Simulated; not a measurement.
## CuO: pressure against volume per atom

Periodic Kohn-Sham DFT of a crystal at fixed atoms; pressure and stress are positive in compression; the energy is the free energy less that of spherical unpolarised free atoms; site moments are those in the method's own spheres, positive along +z. The results are calculated, by an electronic-structure code.

Cell of the first row (space group F-43m, No. 216):
```
cell vectors (Å)
   0.0000     2.2160     2.2160
   2.2160     0.0000     2.2160
   2.2160     2.2160     0.0000
atoms (fractions of the cell vectors)
Cu  0.00000  0.00000  0.00000
O   0.25000  0.25000  0.25000
```

Settings of every row: method frozen-core PAW; functional PBE; relativity scalar; k mesh 16x16x16; filling fermi-dirac; smearing width 0.05 eV; wave cutoff 420 eV; paw set soft_2.

Atom start moment: 0 on all atoms.

Limits: the cell comes from a prototype or a list of computed structures and needn't be the stable phase.

```
row  volume per atom (Å³)  pressure (GPa)
  1                10.882           9.747
  2                11.224               ?
  3                11.571           0.014
  4                11.918          -3.773
  5                12.265           -6.96
```

Question: what pressure should row 2 give?

Worked fit of pressure. Take u = (V_r/V)^(2/3) − 1 with V_r = 11.744 Å³ an atom, which is twice the finite (Eulerian) strain; such expansions in the strain, on which the Birch-Murnaghan equation of state is built, carry the rest volume and the bulk modulus. The shown rows have u = 0.05214, 0.00994, -0.00976, -0.02852. Least squares give pressure = −1.9569 + 192.702 × u + 609.01 × u² GPa; a straight line predicts inner rows, each left out in turn, worse (root mean square 0.6 against 0.014 GPa). The rows lie off it by 0.001, -0.005, 0.007, -0.003 (root mean square 0.0046 GPa). The pressure vanishes at u = 0.0098, or V = 11.57 Å³ an atom, and there the bulk modulus at fixed shape and fractions is B = −V dP/dV = (2/3)(1 + u) dP/du = 138 GPa. The withheld row has u = 0.03065, so the fit gives −1.9569 + 192.702 × (0.03065) + 609.01 × (0.03065)² = 4.522 GPa.

The calculation gave 4.509 GPa. The fit lies 0.013 GPa (0.078 % of the column's range) above it; its largest miss of a shown row is 0.007 GPa.

Timing: 5 timed runs behind this (inputs of 2 atoms) took 4.9 to 22 s of wall time each (median 5.8 s), on one thread of AMD EPYC 7R43 (Zen 3). Launch command: `dft run input.yaml --threads 1 --pin off --max-ram 2048MiB --backend cpu --events-out ev --progress --plain --runs-dir out`. The hosts were shared, so the times are rough. The program was a development build.
